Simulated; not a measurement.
# Relaxation of CuS

Aim: in CuS, a structure type of another compound, with these elements put in, relax cell and atoms, then read levels, charges and fields where it ends.

Method: DFT, PBE, spin-orbit coupling, plane waves, PAW.

## 1. Geometry

Symmetry: P6_3mc, No. 186, hexagonal system. The conventional cell has a = 3.778 Å, b = 3.778 Å, c = 6.166 Å, α = 90.00°, β = 90.00°, γ = 120.00°. Cu (site symmetry 3m) has 4 S at 2.29 to 2.37 Å as nearest neighbours. S (site symmetry 3m) has 4 Cu at 2.29 to 2.37 Å as nearest neighbours.

In its conventional cell, by symmetry (the run takes the cell typed in the input):

```cif
data_structure
_symmetry_space_group_name_H-M 'P6_3mc'
_symmetry_Int_Tables_number 186
_cell_length_a 3.7777
_cell_length_b 3.7777
_cell_length_c 6.1661
_cell_angle_alpha 90.000
_cell_angle_beta 90.000
_cell_angle_gamma 120.000
_cell_volume 76.21
loop_
_atom_site_label
_atom_site_type_symbol
_atom_site_symmetry_multiplicity
_atom_site_Wyckoff_symbol
_atom_site_fract_x
_atom_site_fract_y
_atom_site_fract_z
_atom_site_occupancy
Cu1 Cu 2 b 0.33333 0.66667 0.50000 1
S1 S 2 b 0.33333 0.66667 0.88500 1
```

The first density is read from a saved solution for the starting cell.

## 2. The relaxation

File input.yaml:

```yaml
crystal:
  lattice:
    - [1.88885577, 3.27159168, 0.0]
    - [-1.88885577, 3.27159168, 0.0]
    - [0.0, 0.0, 6.16614353]
  atoms:
    - { symbol: Cu, position: [0.33333, 0.33334, 0.0], spin: 1, spin_axis: [0.0, 0.0, 1.0] }
    - { symbol: Cu, position: [0.66666, 0.66667, 0.5], spin: 1, spin_axis: [0.0, 0.0, 1.0] }
    - { symbol: S, position: [0.33333, 0.33334, 0.385] }
    - { symbol: S, position: [0.66666, 0.66667, 0.885] }
  symmetry: { tolerance: 0.0003 }
kpoints:
  mp_grid: { grid: [7, 7, 4], shift: [0, 0, 0] }
magnetization:
  noncollinear: true
  spin_orbit: true
scf:
  occupations: { method: fermi_dirac }
  lower_state_search: "off"
hamiltonian:
  pseudopotentials: { kind: paw_fr }
  xc: pbe
basis:
  ecutwfc: 420
  fft_grid_basis: typed
relax:
  max_steps: 80
  cell: { p_target: 0.0 }
output:
  forces: true
  stress: true
  eigenvalues: true
  bader: true
  populations: true
  elf: true
  write_potential: true
  volumetric_format: npy
  dos:
    e_range: [-12, 8]
    de: 0.05
    projected: { site_lists: { Cu: [Cu], S: [S] } }
    method: { smearing: { sigma: 0.1, scheme: gaussian } }
  write_density: true
checkpoint:
  read: saved_state
```

The run is started by

```console
$ dft run input.yaml --threads 2 --pin off --max-ram 3584MiB --backend cpu --events-out ev --progress --plain --runs-dir out
```

The program printed (excerpt; [...] marks lines left out):

```text
Warning: the atoms were moved onto the symmetric positions of the space group found under crystal.symmetry.tolerance 3.0e-4 (fractional; no operation is sought that the atoms, as they stand in a round, miss by more than twice it, and no atom is moved by as much as it), and the run uses [...]
Warning: checkpoint.read: basis.xc_grid differs: saved 1, current 2 (points along each axis for each point of the dense box; where the key is left out runs that use forces, runs that use the stress, dielectric runs by a finite field, finite-displacement phonons, runs of [...]
Warning: RAYON_NUM_THREADS=2 ignored (pool sized by the plan → 2); use --threads N
[...]
Pseudopotentials: kind: paw_fr
Pseudopotential: Cu, paw_fr, valence charge 19, recommended cutoff 420 eV (normal), Cu.paw#standard-fr
Pseudopotential: S, paw_fr, valence charge 6, recommended cutoff 420 eV (normal), S.paw#standard-fr
Functional definition: PBE
[...]
Crystal: 4 atoms, lattice volume = 76.208 Å³
Basis set: ecut = 420 eV, 1509 PW (Γ), exchange–correlation on 54×54×90 points (8 copies of the dense FFT grid, shifted against one another)
Bands: 60, of which v1, the nominal top of the filled ones, is band 50 counted from 1 (49 counted from 0)
Symmetry: 6 space group operations + 6 with time reversal
Magnetic group: BNS 186.207 (UNI 1437), of the structure as read, at distance tolerance 1.3e-3 Å
k-points: 25 of 196 (time reversal used)
Projection manifold: j_resolved (fully-relativistic pseudo-atomic orbitals)
[...]
Starting moments: Σ|m| = 2 μB on 2 of 4 sites; this step starts from the density that it was given
[...]
SCF iter   1: F=—  HF=-15055.827720 eV  |F-HF|=—  |Δ(HF+E_count)|=         —  Δρ=1.06e-2  dr2=7.22e-4  dr2_m=1.94e-2  ethr=2.88e-6  |M|=3.49e-3 ∫|m|=1.47e-2 μB  |m|>n=5.0e-5 m-floor=6.1e-5 τ_xc=2.0e-5 mc-row=6.1e-5  β_m=0.30  ⟨swp⟩=2.5  Hψ=10007  notcnv=0
[...]
spin=Noncollinear: Kerker preconditioning applied to the charge; magnetization (m_x, m_y, m_z) channels mix plain (no charge-response kernel on spin).
[...]
spin-set hold released at iteration 8 (site moments contracting): the magnetisation degrees of freedom join the quasi-Newton model from the next iteration; the mixer history was flushed
[...]
WARN: the starting moments were not kept: the SCF closed with an absolute magnetisation of 2.9e-6 μB, where they sum to 2 μB in size (2 sites). That is at most 0.1 of that sum. Measured as dr2_m measures the in/out step, that magnetisation stands 1.7e-12 eV from none, at or under the [...]
relax step   1: F+E_penalty+E_count = -15055.87238859 eV  Δ(F+E_penalty+E_count) = +0.000e0 eV  max|allowed force component| = 2.769e-1 eV/Å  Δτ_max = 0.0000 Å  P = -4.398 GPa  Ω = 76.208 Å³  (14 SCF iters, dr2 threshold 1.00e-7 eV, accepted)
Crystal: 4 atoms, lattice volume = 73.809 Å³
[...]
Projection manifold: j_resolved (fully-relativistic pseudo-atomic orbitals)
[...]
spin=Noncollinear: Kerker preconditioning applied to the charge; magnetization (m_x, m_y, m_z) channels mix plain (no charge-response kernel on spin).
[...]
SCF iter   6: F=—  HF=-15055.940565 eV  |F-HF|=—  |Δ(HF+E_count)|=   1.82e-6  Δρ=6.59e-5  dr2=2.80e-6  dr2_m=5.97e-8  ethr=5.64e-8  |M|=3.56e-4 ∫|m|=3.80e-4 μB  |m|>n=0.0e0 m-floor=0.0e0 τ_xc=5.0e-10 mc-row=0.0e0  β_m=0.90  ⟨swp⟩=2.1  Hψ=2017  notcnv=0
```

[end of part 1 of 2]

Timing: the run behind this (4 atoms in its input) took 92 s of wall time on 2 threads of Intel Xeon 6975P-C (Granite Rapids). The host was shared, so the time is rough. The program was a development build.
